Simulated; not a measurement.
Structure: Al2SbP as one 8-atom ordering (I-42d) on the zincblende lattice, at its r2SCAN minimum. Space group I-42d (No. 122), tetragonal; conventional cell a = 5.829 Å, c = 11.568 Å, 24.56 Å³ an atom. Around P lie 4 Al at 2.40 Å; around Al lie 2 P at 2.40 Å and 2 Sb at 2.65 Å; around Sb lie 4 Al at 2.65 Å.

```
P Al Sb
1.0
    -2.91428    2.91428    5.78385
     2.91428   -2.91428    5.78385
     2.91428    2.91428   -5.78385
P Al Sb
2 4 2
Direct
  0.00000 0.00000 0.00000
  0.25000 0.75000 0.50000
  0.62500 0.66278 0.53778
  0.91278 0.37500 0.03778
  0.12500 0.08722 0.46222
  0.33722 0.87500 0.96222
  0.50000 0.50000 0.00000
  0.75000 0.25000 0.50000
```

The questions ask for values computed with an electronic-structure code on this geometry. The calculation is spin-unpolarised, and the structure need not be a phase that has been made.

Given (6×6×6 mesh): The PBE gap is direct at Γ: 1.23 eV. The lowest empty level at M lies only 29 meV higher, so the place of the conduction bottom isn't settled.

**Question.** How does the gap change from PBE to r2SCAN (6×6×6)?

**Answer.** r2SCAN gives a direct gap of 1.51 eV at Γ. The lowest empty level at M lies only 30 meV higher, so the place of the conduction bottom isn't settled. The gap differs by +0.28 eV from PBE's.

**Question.** What does HSE06 give for the gap (4×4×4 mesh)?

**Answer.** The HSE06 gap is direct at Γ: 1.81 eV. The lowest empty level at M lies only 33 meV higher, so the place of the conduction bottom isn't settled. The gap differs by +0.58 eV from PBE's.

**Question.** Roughly how does the cost of the HSE06 run (4×4×4) compare with r2SCAN's (6×6×6)?

**Answer.** About 17 times as much (5 core-minutes against 19 core-seconds, on 4 threads of AMD EPYC 9R45 96-Core Processor (Zen 5), with other jobs on the host).

**Question.** What are ε∞ and the Born charges with r2SCAN?

**Answer.** ε∞: 9.07 along x and y, 9.05 along z. Born charges, averaged over directions: P -2.56, Al +2.08, Sb -1.61 e.

No spin-orbit coupling is included; it can move band edges with weight on the heavy atoms by tenths of an eV.
